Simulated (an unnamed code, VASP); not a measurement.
# Co (twin(10-12) boundary in hcp Co) in two plane-wave programs

One calculation is typed for both programs; each brings its own data sets. How far apart do they land? Of the first pair: The structure shown is the start of the unnamed-code relaxation below; VASP solves that cell, so the two are compared at the walk's first step.

Method: plane waves, with VASP 6.6.1 beside it; PBE, in the unnamed code.

### 1. Set-up

The cell holds 27 atoms: 27 Co. Its edges and angles: a = 5.963 Å, b = 2.505 Å, c = 31.041 Å, α = 90.0°, β = 90.0°, γ = 90.0°. It derives from Co. As first built, before any earlier steps moved the atoms or strained the cell (in the runner's words): plane [1, 0, 2]; removed 1; opened 0.2. Vacuum lies along c.

### 2. The unnamed code: relaxation, PBE

The unnamed code runs on its PAW soft_1 files.

The two programs are compared at the cell with which this relaxation starts, whose forces are those of its first step.

The input, input.yaml:

```yaml
crystal:
  lattice:
    - [5.9626723849, 0.0, 0.0]
    - [0.0, 2.5054, 0.0]
    - [0.0, 0.0, 31.0405846678]
  atoms:
    - { symbol: Co, position: [0.0741388065, 0.4166666667, 0.1610794401], spin: 2.0 }
    - { symbol: Co, position: [0.3975869657, 0.9166666666, 0.1930385428], spin: 2.0 }
    - { symbol: Co, position: [0.8093110452, 0.9166666667, 0.2090180942], spin: 2.0 }
    - { symbol: Co, position: [0.1327592044, 0.4166666666, 0.2409771969], spin: 2.0 }
    - { symbol: Co, position: [0.5444832839, 0.4166666667, 0.2569567483], spin: 2.0 }
    - { symbol: Co, position: [0.8679314431, 0.9166666666, 0.288915851], spin: 2.0 }
    - { symbol: Co, position: [0.2796555226, 0.9166666667, 0.3048954023], spin: 2.0 }
    - { symbol: Co, position: [0.6031036818, 0.4166666666, 0.336854505], spin: 2.0 }
    - { symbol: Co, position: [0.0148277613, 0.4166666667, 0.3528340564], spin: 2.0 }
    - { symbol: Co, position: [0.3382759205, 0.9166666666, 0.3847931591], spin: 2.0 }
    - { symbol: Co, position: [0.75, 0.9166666667, 0.4007727104], spin: 2.0 }
    - { symbol: Co, position: [0.0734481591, 0.4166666666, 0.4327318131], spin: 2.0 }
    - { symbol: Co, position: [0.75, 0.9166666667, 0.4711340934], spin: 2.0 }
    - { symbol: Co, position: [0.3382759205, 0.9166666666, 0.4871136448], spin: 2.0 }
    - { symbol: Co, position: [0.0148277613, 0.4166666667, 0.5190727475], spin: 2.0 }
    - { symbol: Co, position: [0.6031036818, 0.4166666666, 0.5350522988], spin: 2.0 }
    - { symbol: Co, position: [0.2796555226, 0.9166666667, 0.5670114015], spin: 2.0 }
    - { symbol: Co, position: [0.8679314431, 0.9166666666, 0.5829909529], spin: 2.0 }
    - { symbol: Co, position: [0.5444832839, 0.4166666667, 0.6149500556], spin: 2.0 }
    - { symbol: Co, position: [0.1327592044, 0.4166666666, 0.630929607], spin: 2.0 }
    - { symbol: Co, position: [0.8093110452, 0.9166666667, 0.6628887097], spin: 2.0 }
    - { symbol: Co, position: [0.3975869657, 0.9166666666, 0.678868261], spin: 2.0 }
    - { symbol: Co, position: [0.0741388065, 0.4166666667, 0.7108273637], spin: 2.0 }
    - { symbol: Co, position: [0.662414727, 0.4166666666, 0.7268069151], spin: 2.0 }
    - { symbol: Co, position: [0.3389665678, 0.9166666667, 0.7587660178], spin: 2.0 }
    - { symbol: Co, position: [0.9272424883, 0.9166666666, 0.7747455691], spin: 2.0 }
    - { symbol: Co, position: [0.6037943291, 0.4166666667, 0.8067046718], spin: 2.0 }
magnetization:
  spin_polarized: true
kpoints:
  mp_grid: { grid: [4, 9, 1] }
hamiltonian:
  xc: pbe
  pseudopotentials: { kind: paw, paw: { folder: soft_1 } }
scf:
  occupations: { method: fermi_dirac, width: 0.1 }
relax:
  f_tol: 0.03
  max_steps: 80
  constraints: [{ sites: [0, 1, 2, 3, 4, 5] }]
```

Launch:

```console
$ dft run input.yaml --threads 8 --pin off --max-ram 15360MiB --backend cpu --events-out ev --progress --plain --runs-dir out
```

Numbers of over 12 decimals in the logs are rounded to 6 here.

The program printed:

```text
Engine: dft, x86_64-unknown-linux-gnu
Pseudopotentials: kind: paw
Pseudopotential: Co, paw, valence charge 17, recommended cutoff 420 eV (normal), soft_1/Co.paw
Functional definition: PBE
  parameter kappa = 0.804
  parameter beta = 0.066725
  exchange = pbe_x(kappa = kappa, mu = beta*pi^2/3)
  correlation = pbe_c(beta = beta)
Crystal: 27 atoms, lattice volume = 463.712 Å³
Basis set: ecut = 420 eV, 8989 PW (Γ), exchange–correlation on 80×36×432 points (8 copies of the dense FFT grid, shifted against one another)
Bands: 308, of which v1, the nominal top of the filled ones, is band 230 counted from 1 (229 counted from 0)
Symmetry: 2 space group operations
Space group: Pm (ITA 6), of the structure as read, at distance tolerance 7.7e-5 Å
Magnetic group: BNS 6.18 (UNI 25), of the structure as read, at distance tolerance 7.7e-5 Å
k-points: 15 of 36 (time reversal used)
Non-local potential: Co, projectors of the file, l = 0: 3, l = 1: 2, l = 2: 3, l = 3: 1
PAW form: soft (Blöchl's): semilocal exchange-correlation on the pseudo side does not see the compensation charge
PAW one-centre angular grid: Co, 590 points (default); XC on 64 Gauss nodes
Initial density: superposition of atomic densities (neutral atoms: chi_scale 0, normalization atom)
Starting moments: Σ|m| = 54 μB on 27 of 27 sites
Initial wavefunctions: pseudopotential atomic-orbital guess
Functional: x = pbe(κ = 0.804, μ = 0.219515), c = pbe(β = 0.066725)
SCF iter   1: F=—  HF=-138389.640345 eV  |F-HF|=—  |Δ(HF+E_count)|=         —  Δρ=5.06e-2 (↑1.88e-2 ↓5.06e-2)  dr2=5.34e1  dr2_m=2.04e0  M=50.213 μB ∫|m|=52.046 μB  β_m=0.30  ethr=3.10e-3  ⟨swp⟩=6.4  Hψ=36018  notcnv=0  defer=840
Mixer restart at iter 1: flushing history
preconditioner: auto → LDOS  [metal: Δε(μ)=0.003 eV  Ē_g=7.821 eV  σ=0.100 eV  W_gap=0.01  n_scr=136 (ndim 8)  ℏωp=26.9 eV  f_vac=0.301  D(μ)=29.75/eV (n_scr^D=344)]
spin=Collinear: LDOS preconditioning applied to the charge; magnetization (m = ρ↑ − ρ↓) channel mixes plain (no charge-response kernel on spin).
SCF iter   2: F=—  HF=-138382.601287 eV  |F-HF|=—  |Δ(HF+E_count)|=    7.04e0  Δρ=3.12e-2 (↑3.12e-2 ↓1.43e-2)  dr2=8.96e0  dr2_m=1.25e0  M=49.590 μB ∫|m|=52.084 μB  β_m=0.31  ethr=3.10e-3  ⟨swp⟩=2.8  Hψ=15507  notcnv=0  defer=1142
SCF iter   3: F=—  HF=-138389.910081 eV  |F-HF|=—  |Δ(HF+E_count)|=    7.31e0  Δρ=1.75e-2 (↑1.75e-2 ↓9.27e-3)  dr2=3.04e0  dr2_m=3.83e-1  M=48.793 μB ∫|m|=51.618 μB  β_m=0.48  ethr=1.95e-3  ⟨swp⟩=2.4  Hψ=11277  notcnv=0  defer=1163
SCF iter   4: F=—  HF=-138398.424333 eV  |F-HF|=—  |Δ(HF+E_count)|=    8.51e0  Δρ=6.46e-3 (↑4.63e-3 ↓6.46e-3)  dr2=2.85e-1  dr2_m=4.70e-2  M=47.020 μB ∫|m|=50.947 μB  β_m=0.74  ethr=6.63e-4  ⟨swp⟩=2.9  Hψ=14465  notcnv=0  defer=1162
SCF iter   5: F=—  HF=-138400.266905 eV  |F-HF|=—  |Δ(HF+E_count)|=         —  Δρ=1.34e-2 (↑6.05e-3 ↓1.34e-2)  dr2=1.19e0  dr2_m=1.63e-1  M=45.170 μB ∫|m|=49.578 μB  β_m=0.74  ethr=6.20e-5  ⟨swp⟩=2.2  Hψ=17767  notcnv=0  defer=1186
SCF iter   6: F=—  HF=-138399.933695 eV  |F-HF|=—  |Δ(HF+E_count)|=   3.33e-1  Δρ=4.81e-3 (↑4.81e-3 ↓3.64e-3)  dr2=2.27e-1  dr2_m=1.81e-2  M=44.599 μB ∫|m|=49.360 μB  β_m=0.74  ethr=6.20e-5  ⟨swp⟩=2.8  Hψ=17988  notcnv=0  defer=1195
SCF iter   7: F=—  HF=-138400.162725 eV  |F-HF|=—  |Δ(HF+E_count)|=   2.29e-1  Δρ=4.36e-3 (↑4.36e-3 ↓3.51e-3)  dr2=1.91e-1  dr2_m=5.86e-3  M=44.817 μB ∫|m|=49.341 μB  β_m=0.65  ethr=4.95e-5  ⟨swp⟩=2.2  Hψ=16572  notcnv=0  defer=1195
SCF iter   8: F=—  HF=-138400.158262 eV  |F-HF|=—  |Δ(HF+E_count)|=   4.46e-3  Δρ=2.21e-3 (↑2.21e-3 ↓1.27e-3)  dr2=7.89e-2  dr2_m=1.64e-3  M=44.924 μB ∫|m|=49.373 μB  β_m=0.52  ethr=4.16e-5  ⟨swp⟩=2.0  Hψ=14095  notcnv=0  defer=1195
SCF iter   9: F=—  HF=-138400.144889 eV  |F-HF|=—  |Δ(HF+E_count)|=   1.34e-2  Δρ=4.60e-4 (↑4.41e-4 ↓4.60e-4)  dr2=2.37e-3  dr2_m=6.50e-4  M=44.949 μB ∫|m|=49.372 μB  β_m=0.56  ethr=1.72e-5  ⟨swp⟩=2.0  Hψ=13419  notcnv=0  defer=1195
[...]
SCF iter  11: F=-138400.617615 eV  HF=-138400.617615 eV  |F-HF|=2.02e-8  |Δ(HF+E_count)|=   6.02e-9  Δρ=1.82e-6 (↑1.20e-6 ↓1.82e-6)  dr2=3.01e-8  dr2_m=4.06e-9  M=44.495 μB ∫|m|=48.773 μB  ethr=1.21e-11  ⟨swp⟩=2.0  Hψ=32761  notcnv=0
SCF 5 converged in 11 iterations: F = -138400.617615 eV  dr2 = 3.01e-8
relax step   5: F+E_penalty+E_count = -138400.61761502 eV  Δ(F+E_penalty+E_count) = -8.353e-3 eV  max|allowed force component| = 3.179e-2 eV/Å  Δτ_max = 0.0787 Å  (11 SCF iters, accepted)
SCF iter   1: F=—  HF=-138400.617360 eV  |F-HF|=—  |Δ(HF+E_count)|=         —  Δρ=2.50e-4 (↑2.50e-4 ↓1.91e-4)  dr2=3.47e-4  dr2_m=1.01e-4  M=44.493 μB ∫|m|=48.771 μB  β_m=0.65  ethr=5.44e-6  ⟨swp⟩=2.5  Hψ=15916  notcnv=0  defer=1190
preconditioner: auto → LDOS  [metal: Δε(μ)=0.007 eV  Ē_g=7.840 eV  σ=0.100 eV  W_gap=0.02  n_scr=46 (ndim 8)  ℏωp=26.9 eV  f_vac=0.325  D(μ)=28.22/eV (n_scr^D=300)]
spin=Collinear: LDOS preconditioning applied to the charge; magnetization (m = ρ↑ − ρ↓) channel mixes plain (no charge-response kernel on spin).
SCF iter   2: F=—  HF=-138400.617785 eV  |F-HF|=—  |Δ(HF+E_count)|=   4.25e-4  Δρ=1.16e-4 (↑1.16e-4 ↓8.24e-5)  dr2=3.21e-4  dr2_m=1.81e-5  M=44.493 μB ∫|m|=48.771 μB  β_m=0.41  ethr=7.56e-8  ⟨swp⟩=3.5  Hψ=20699  notcnv=0  defer=1190
[...]
SCF iter   7: F=—  HF=-138400.617767 eV  |F-HF|=—  |Δ(HF+E_count)|=   3.92e-8  Δρ=6.57e-6 (↑6.57e-6 ↓3.06e-6)  dr2=8.51e-7  dr2_m=3.35e-8  M=44.492 μB ∫|m|=48.771 μB  β_m=0.54  ethr=2.07e-10  ⟨swp⟩=2.8  Hψ=18215  notcnv=0  defer=1190
SCF iter   8: F=—  HF=-138400.617767 eV  |F-HF|=—  |Δ(HF+E_count)|=   9.01e-8  Δρ=3.10e-6 (↑3.10e-6 ↓1.57e-6)  dr2=1.38e-7  dr2_m=9.65e-9  M=44.492 μB ∫|m|=48.771 μB  β_m=0.46  ethr=1.86e-10  ⟨swp⟩=2.1  Hψ=11482  notcnv=0  defer=1190
SCF iter   9: F=-138400.617767 eV  HF=-138400.617767 eV  |F-HF|=3.28e-8  |Δ(HF+E_count)|=   1.69e-8  Δρ=2.19e-6 (↑6.78e-7 ↓2.19e-6)  dr2=3.64e-8  dr2_m=5.10e-9  M=44.492 μB ∫|m|=48.770 μB  ethr=2.18e-11  ⟨swp⟩=2.6  Hψ=30075  notcnv=0
SCF 6 converged in 9 iterations: F = -138400.617767 eV  dr2 = 3.64e-8
relax step   6: F+E_penalty+E_count = -138400.61776714 eV  Δ(F+E_penalty+E_count) = -1.521e-4 eV  max|allowed force component| = 9.771e-3 eV/Å  Δτ_max = 0.0050 Å  (9 SCF iters, accepted)
SCF converged after 9 iterations
Magnetization: 44.4921 μB (251.7461 up, 207.2539 down)
Absolute magnetization: 48.8197 μB (∫|ρ↑−ρ↓|, with the PAW one-centre terms)
Spin contamination: 0.8277 ħ² per cell (⟨S²⟩ above its minimum at these occupations)
Per-site moments (μB) at R_I (Å): [(1.877224, 1.033141), (1.829164, 1.033141), (1.784685, 1.033141), (1.719477, 1.028493), (1.660989, 1.002942), (1.698266, 1.026269), (1.683825, 1.009422), (1.637504, 0.993345), (1.678088, 1.010788), (1.767241, 1.007752), (1.694504, 0.929727), (1.655720, 1.015301), (1.701076, 0.929727), (1.769004, 1.006157), (1.681237, 1.010835), (1.642414, 0.993934), (1.679129, 1.006204), (1.684600, 1.018308), (1.674621, 1.008725), (1.673293, 1.016575), (1.666548, 1.018308), (1.689278, 1.018645), (1.659490, 1.008550), (1.717142, 0.957559), (1.762292, 1.001666), (1.785619, 1.001666), (1.818696, 0.957559)]
Free energy (F): -138400.617767 eV
Harris-Foulkes:  -138400.617767 eV  (|F-HF|=3.28e-8)
Internal energy: -138399.675836 eV  (E = F + TS)
E sigma→0 (E₀):  -138400.146801 eV
Entropy (-TS):   -0.941931 eV (-34.886 meV/atom)
Fermi energy:    10.262780 eV
--- Per-component energies (eV) ---
  E_band       = -10446.617943
  E_kinetic    = 7860.986874
  E_local      = -879854.318581  (includes V_loc(G=0)·N_el)
  E_nonlocal   = 11741.758222
  E_hartree    = 433985.129688
  E_xc         = -2476.424152
  E_vxc        = -3186.206536  (∫ρ·V_xc dr)
  E_paw        = -42440.814009  (= ΣΔE_a)
  E_vpaw       = -14979.110445  (= ΣTr[D̂ρ^β])
  E_aug_tail   = -0.000301  (compensation charges beyond the density's cutoff)
  E_ewald      = 332784.006423
  E_smearing   = -0.941931  (= −TS)
  E_closure    = 0.000000  (closes the sum)
  Σ components = -138400.617767   (vs F -138400.617767, Δ=0.00e0)
--- Forces (eV/Å), atoms counted from 1 ---
  atom   1  Co     0.16050631     0.00000000     0.98751439
  atom   2  Co    -0.11104932     0.00000000     0.15815982
  atom   3  Co     0.07031285     0.00000000    -0.29463506
  atom   4  Co    -0.02721383     0.00000000    -0.38030224
  atom   5  Co     0.00674320     0.00000000    -0.31418170
  atom   6  Co    -0.10445163     0.00000000    -0.15371431
  atom   7  Co    -0.00205171     0.00000000     0.00081831
  atom   8  Co    -0.00032646     0.00000000     0.00066574
  atom   9  Co    -0.00118403     0.00000000    -0.00436819
  atom  10  Co     0.00103151     0.00000000    -0.00340083
  atom  11  Co    -0.00069852     0.00000000    -0.00977122
  atom  12  Co     0.00268242     0.00000000    -0.00086067
  atom  13  Co     0.00190710     0.00000000     0.00904889
  atom  14  Co     0.00157498     0.00000000     0.00008104
  atom  15  Co    -0.00049275     0.00000000     0.00543180
  atom  16  Co     0.00074878     0.00000000     0.00281191
  atom  17  Co    -0.00036966     0.00000000    -0.00021213
  atom  18  Co    -0.00068029     0.00000000    -0.00062475
  atom  19  Co     0.00115557     0.00000000    -0.00231519
  atom  20  Co    -0.00086240     0.00000000    -0.00350092
  atom  21  Co     0.00105113     0.00000000    -0.00253279
  atom  22  Co     0.00069968     0.00000000    -0.00093274
  atom  23  Co    -0.00047966     0.00000000    -0.00052222
  atom  24  Co     0.00092683     0.00000000    -0.00099696
  atom  25  Co    -0.00044590     0.00000000     0.00201187
  atom  26  Co     0.00074855     0.00000000     0.00221076
  atom  27  Co     0.00026576     0.00000000     0.00414340
  max |Σ_I F_I| component: 4.85e-5 eV/Å
--- Relaxed structure (6 steps of the walk, 6 accepted, 0 SCFs on fresh bases) ---
  F+E_penalty+E_count = -138400.61776714 eV   max|allowed force component| = 9.771e-3 eV/Å
  atoms:
    - { symbol: Co, position: [0.0741388065, 0.416667, 0.161079] }
    - { symbol: Co, position: [0.3975869657, 0.916667, 0.1930385428] }
    - { symbol: Co, position: [0.8093110452, 0.916667, 0.209018] }
    - { symbol: Co, position: [0.1327592044, 0.416667, 0.240977] }
    - { symbol: Co, position: [0.5444832839, 0.416667, 0.2569567483] }
    - { symbol: Co, position: [0.867931, 0.916667, 0.288916] }
    - { symbol: Co, position: [0.279205, 0.916667, 0.304475] }
    - { symbol: Co, position: [0.594722, 0.416667, 0.334689] }
    - { symbol: Co, position: [0.020975, 0.416667, 0.351615] }
    - { symbol: Co, position: [0.338388, 0.916667, 0.386461] }
    - { symbol: Co, position: [0.746112, 0.916667, 0.394222] }
    - { symbol: Co, position: [0.065977, 0.416667, 0.430436] }
    - { symbol: Co, position: [0.745808, 0.916667, 0.466833] }
    - { symbol: Co, position: [0.338600, 0.916667, 0.474327] }
    - { symbol: Co, position: [0.020732, 0.416667, 0.509432] }
    - { symbol: Co, position: [0.593966, 0.416667, 0.526383] }
    - { symbol: Co, position: [0.279270, 0.916667, 0.556257] }
    - { symbol: Co, position: [0.865594, 0.916667, 0.571910] }
    - { symbol: Co, position: [0.544374, 0.416667, 0.604586] }
    - { symbol: Co, position: [0.133606, 0.416667, 0.619251] }
    - { symbol: Co, position: [0.813445, 0.916667, 0.650805] }
    - { symbol: Co, position: [0.398573, 0.916667, 0.667574] }
    - { symbol: Co, position: [0.078579, 0.416667, 0.697938] }
    - { symbol: Co, position: [0.665127, 0.416667, 0.713681] }
    - { symbol: Co, position: [0.340573, 0.916667, 0.747225] }
    - { symbol: Co, position: [0.938814, 0.916667, 0.760024] }
    - { symbol: Co, position: [0.621137, 0.416667, 0.787986] }
```

Elapsed: 12 min, on 8 threads of Intel Xeon at 2.70GHz, shared host; peak memory 6.7 GiB.

In the SCF lines HF is the Harris–Foulkes energy and dr2 the Hartree energy of the density residual, in eV; the loop may stop once dr2 is under the threshold and the program's other checks hold. Hψ counts applications of the Hamiltonian.

[end of part 1 of 3]

[Lines on the potential files, build, host, timing and source positions are cut from VASP's logs without a mark.]

[Logs are printed without paths, hosts, clocks, repeated set-up lines and the standing remarks that a program may print on its own settings, such as how far it seeks lower states.]

[Hosts, paths, dates, database ids (printed as entryN), source tags and the programs' standing remarks are cut or masked in the printed files.]

[VASP runs that did not converge can be left out without a line of their own.]
